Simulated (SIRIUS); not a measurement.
CuO:

```
CELL_PARAMETERS angstrom
2.83633 0.00000 0.00000
-1.41816 2.45633 0.00000
0.00000 0.00000 2.76811
ATOMIC_POSITIONS crystal
Cu 0.00000 0.00000 0.00000
O 0.66667 0.33333 0.50000
```

Measurements of this composition are mostly on another form, of space group No. 15.

Base run:

| Item | Value |
| --- | --- |
| Program | SIRIUS 7.10.0 |
| Functional | B86bPBE |
| Potentials or basis | PseudoDojo 0.4.1 PBE standard (scalar relativistic) |
| Cutoff | 1254 eV |
| Density cutoff | 5016 eV |
| k mesh | 9 × 9 × 8 |
| Occupations | fermi-dirac, width 0.05 eV |
| Spin | no spin polarisation |

Its results: band gap on the k mesh none (metal or under the smearing width); pressure 0.4 GPa.

Q: The run is repeated on the same cell with these changes: functional from B86bPBE to PBE; libxc names from ["XC_GGA_X_B86_MGC", "XC_GGA_C_PBE"] to ["XC_GGA_X_PBE", "XC_GGA_C_PBE"]. What comes out?

A: Band gap on the k mesh none (metal or under the smearing width); pressure -1.0 GPa.

Caveats: an odd number of electrons without spin polarisation forces a metal; a magnetic or distorted state may lie lower; the run has no spin polarisation; semilocal functionals often make such compounds metallic where correlation or magnetic order opens a gap, which also shifts bond lengths; the potentials were made for another functional, which shifts forces and pressure (some runs).

Wall times with 2 atoms in the input: B86bPBE single point, 51 s; PBE single point, 51 s. They ran on one thread of Arm Neoverse V1. Each time covers all that its run computed. The hosts were shared with other jobs.
